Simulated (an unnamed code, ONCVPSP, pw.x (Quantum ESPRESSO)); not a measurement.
## pw.x on bcc Ir: one setting changed

Potential: optimised norm-conserving Vanderbilt (ONCV), ONCVPSP 4.0.1.1 (patched build), LDA (Perdew-Wang 92); core [Kr] 4d10 4f14, reference 5s2 5p6 5d7 6s2; waves: 5s+6s: rc 1.35 bohr, ncon 3, nbas 8, qcut 7.8 1/bohr, 2 projectors; 5p: rc 1.90 bohr, ncon 4, nbas 8, qcut 8.2 1/bohr, 2 projectors, debl 2.8 Ha; 5d: rc 1.65 bohr, ncon 3, nbas 7, qcut 6.2 1/bohr, 3 projectors, debl 4 Ha; local part: polynomial inside 1.10 bohr (lpopt 4, dvloc0 -1 Ha); core correction: Teter function, fcfact 5.75, rcfact 1.45.

The reference run (k-mesh 15³, cutoffs 70/280 Ry, Fermi–Dirac 0.01 Ry, mixing_beta 0.4, conv_thr 1e-9, no spin) gives -4.34 GPa at 14.364 Å³/atom, where all-electron LAPW gives -0.10 GPa. This run, with its own iteration cap, changes ecutwfc (ecutrho with it) to 3, a wrong or extreme entry chosen on purpose.

```
&control
  calculation='scf', prefix='x', pseudo_dir='./', outdir='./tmp', tstress=.true., disk_io='none'
/
&system
  ibrav=0, nat=1, ntyp=1, ecutwfc=3, ecutrho=12, nbnd=17,
  occupations='smearing', smearing='fd', degauss=0.01
/
&electrons
  conv_thr=1e-09, mixing_beta=0.4, electron_maxstep=70
/
ATOMIC_SPECIES
Ir 1.0 Ir.UPF
CELL_PARAMETERS angstrom
  -1.53134062 1.53134062 1.53134062
  1.53134062 -1.53134062 1.53134062
  1.53134062 1.53134062 -1.53134062
ATOMIC_POSITIONS crystal
Ir 0.0000 0.0000 0.0000
K_POINTS automatic
15 15 15 0 0 0
```

```bash
pw.x < Ir.scf.in > Ir.scf.out
```

Q: How does the run end?

A: It stops with "memory_report: more bands than PWs!".

```
Message from routine setup:
     using ibrav=0 with symmetry is DISCOURAGED, use correct ibrav instead
     lattice parameter (alat)  =       5.0122  a.u.
     unit-cell volume          =      96.9331 (a.u.)^3
     number of electrons       =        17.00
     number of Kohn-Sham states=           17
     kinetic-energy cutoff     =       3.0000  Ry
     charge density cutoff     =      12.0000  Ry
     scf convergence threshold =      1.0E-09
     Exchange-correlation= SLA  PW   NOGX NOGC
     number of k points=   120  Fermi-Dirac smearing, width (Ry)=  0.0100
     Error in routine memory_report (1):
     more bands than PWs!
```

The run took about 0.1 s on one core of a shared host (Neoverse-N1, 64 threads, 124 GiB, load 57).

The version of Quantum ESPRESSO was 7.5.
